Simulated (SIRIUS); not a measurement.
HfGe under changes of volume

One of the cells (23.711 Å³/atom); the others are scaled copies at fixed shape and fractional positions:

```
CELL_PARAMETERS angstrom
3.61958 0.00000 0.00000
0.00000 3.61958 0.00000
0.00000 0.00000 3.61958
ATOMIC_POSITIONS crystal
Hf 0.00000 0.00000 0.00000
Ge 0.50000 0.50000 0.50000
```

The cell was built by a generator and needn't be a form met in nature.

```yaml
Program: SIRIUS 7.10.0
Functional: PBE
Potentials_or_basis: PseudoDojo 0.4.1 PBE standard (scalar relativistic)
Cutoff: 1078 eV
Density_cutoff: 4311 eV
k_mesh: 7 × 7 × 7
Occupations: fermi-dirac, width 0.05 eV
Spin: no spin polarisation
```

```tsv
volume (Å³/atom)	energy over the lowest point (meV/atom)	pressure (GPa)
21.851	0.00	-12.8
22.316	38.88	-14.0
22.781	80.92	-15.0
23.711	172.91	-16.6
24.176	222.17	-17.3
24.641	?	?
```

Task: What does the run at 24.641 Å³/atom give?

Result: Energy over the lowest point 273.19 meV/atom; pressure -17.8 GPa.

Worked out: A Birch-Murnaghan fit of order 3 (a polynomial in V^(-2/3)) to the other rows has no minimum within the range. It gives 273.22 meV/atom at 24.641 Å³/atom, against the run's 273.19, and -dE/dV = -17.9 GPa, against -17.8.

Energies are extrapolated to zero smearing.

Timing: 6 timed runs behind this (PBE single point; inputs of 2 atoms) took 32 to 44 s of wall time each (median 40 s), on one thread of Arm Neoverse V1. The hosts were shared with other jobs.
